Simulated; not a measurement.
Theory: DFT PBE, scalar-relativistic, plane waves, PAW. Settings: cutoff 420 eV, Γ-centred meshes spaced at most about 0.3 Å⁻¹, and about 0.25 Å⁻¹ or finer for metals (2π included), Gaussian smearing. No spin polarisation.

Temperature and zero-point effects are left out.

Two forms of HfHBr₃ were relaxed alike.

1.

```xyz
5
Lattice="4.5860 0.0000 0.0000 0.0000 4.5860 0.0000 0.0000 0.0000 4.5860" Properties=species:S:1:pos:R:3 pbc="T T T"
Hf    2.2930    2.2930    2.2930
H     0.0000    0.0000    0.0000
Br    0.0000    0.0000    2.2930
Br    2.2930    0.0000    0.0000
Br    0.0000    2.2930    0.0000
```

2.

```xyz
5
Lattice="5.2377 0.0000 0.0000 0.0000 5.2377 0.0000 0.0000 0.0000 5.2377" Properties=species:S:1:pos:R:3 pbc="T T T"
Hf    2.6188    2.6188    2.6188
H     0.0000    0.0000    0.0000
Br    0.0000    2.6188    2.6188
Br    2.6188    2.6188    0.0000
Br    2.6188    0.0000    2.6188
```

Question: Which arrangement of the elements on these sites is preferred, and by what margin?

Answer: Cell 2 is lower, by 0.67 eV/atom. The two share one framework of sites and differ in which element sits where. Cell 1 has the cubic perovskite type, space group Pm-3m (No. 221), 19.3 Å³/atom and no gap on its mesh; cell 2 has the cubic perovskite type, space group Pm-3m (No. 221), 28.7 Å³/atom and no gap. Counting Br or H atoms around Hf (for each partner element, those within 1.25 times its shortest distance or 1.15 times the sum of covalent radii, where it is the nearest in units of that sum or under 1.3), cell 1 has Hf 12 and cell 2 has Hf 6. The lower one is the more open, so pressure narrows the difference. In cell 1, Hf has 12 Br at 3.24 Å; H is surrounded by 6 Br at 2.29 Å; around Br lie 2 H at 2.29 Å, 4 Hf at 3.24 Å and 8 Br at 3.24 Å. In cell 2, Hf has 6 Br at 2.62 Å; H is surrounded by 12 Br at 3.70 Å (long against the sum of covalent radii); around Br lie 2 Hf at 2.62 Å, 4 H at 3.70 Å and 8 Br at 3.70 Å. Both come from invented guesses. The lowest form computed isn't among them: it has space group R3m (No. 160), 64.2 Å³/atom and lies 0.64 eV/atom below the best shown.

These runs have no spin–orbit coupling, which can matter for Hf. H stands nearly free of neighbours here, and without spin polarisation the energy of such atoms comes out too high. With hydrogen, zero-point motion can shift such differences by 10 meV/atom or more.
